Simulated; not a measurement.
The cell of In₂S is invented: random cell by space group and Wyckoff sites (Cm, No. 8). Lengths were set from tabulated atomic sizes, so they are only a guess.

```
In S
1.0
     2.57570   -2.57971    0.00000
     2.57570    2.57971    0.00000
    -2.01437    0.00000    6.24658
In S
2 1
Direct
  0.19971 0.19971 0.33021
  0.43537 0.43537 0.73628
  0.06405 0.06405 0.68736
```

The calculation used DFT PBE, scalar-relativistic, plane waves, PAW. Cutoff 420 eV, Gaussian smearing, Γ-centred meshes. Cell and atoms relax first on a coarse mesh, the cell is then made exact in the group found at 0.06 to 0.08 Å, and last on a converged mesh; the steps can't lower the symmetry of their start. No spin polarisation.

A guess keeps its type if space group and coordination stay and the shape of the cell changes little (axis ratios within about 15 %, angles within 6°); the volume may change.

Task: Does this structure survive the relaxation?

Result: It doesn't keep its type. The symmetry goes from Cm (No. 8) to R3m (No. 160). The end has the anti-3R molybdenite type. The volume per atom grows by 0.8 %, from 27.7 to 27.9 Å³. The shortest distance goes from 1.84 Å (In–S) to 2.84 Å (In–S). Counting neighbours within 15 % of an atom's shortest distance, the start has In 1/2, S 1 and the end In 3, S 6. In detail, at the end In on its first site is surrounded by 3 S at 2.92 Å; around In on its second site lie 3 S at 2.84 Å; S has 6 In at 2.84–2.92 Å.

```
In S
1.0
     1.95322    1.12769    6.33080
    -1.95322    1.12769    6.33080
     0.00000   -2.25538    6.33080
In S
2 1
Direct
  0.80221 0.80221 0.80221
  0.99024 0.99024 0.99024
  0.56632 0.56632 0.56632
```

The last run used a 10×10×6 mesh (in the run's order of axes) for its 3-atom cell and Gaussian smearing of 0.10 eV. The end has Cm (No. 8) at a tolerance of 0.01 Å; the cell shown is made exact in the group found at 0.05 Å. A structure relaxed within its symmetry needn't be a true minimum. Another cell of the same search, in P-3m1, lies 27 meV/atom lower, so this cell isn't the stable form at this level.

In counts of neighbours, a slash parts the counts of unlike sites.

Run times: 3 of the runs behind this (PBE cell relaxation; inputs of 3 atoms) needed 51 s to 4.1 min of wall time each, on one thread of Intel Xeon Platinum 8259CL (Skylake/Cascade Lake). Launch command: `dft run input.yaml --threads 1 --pin off --max-ram 2560MiB --backend cpu --events-out ev --progress --plain --runs-dir out`. The hosts were shared, so the times are rough. The program was a development build.
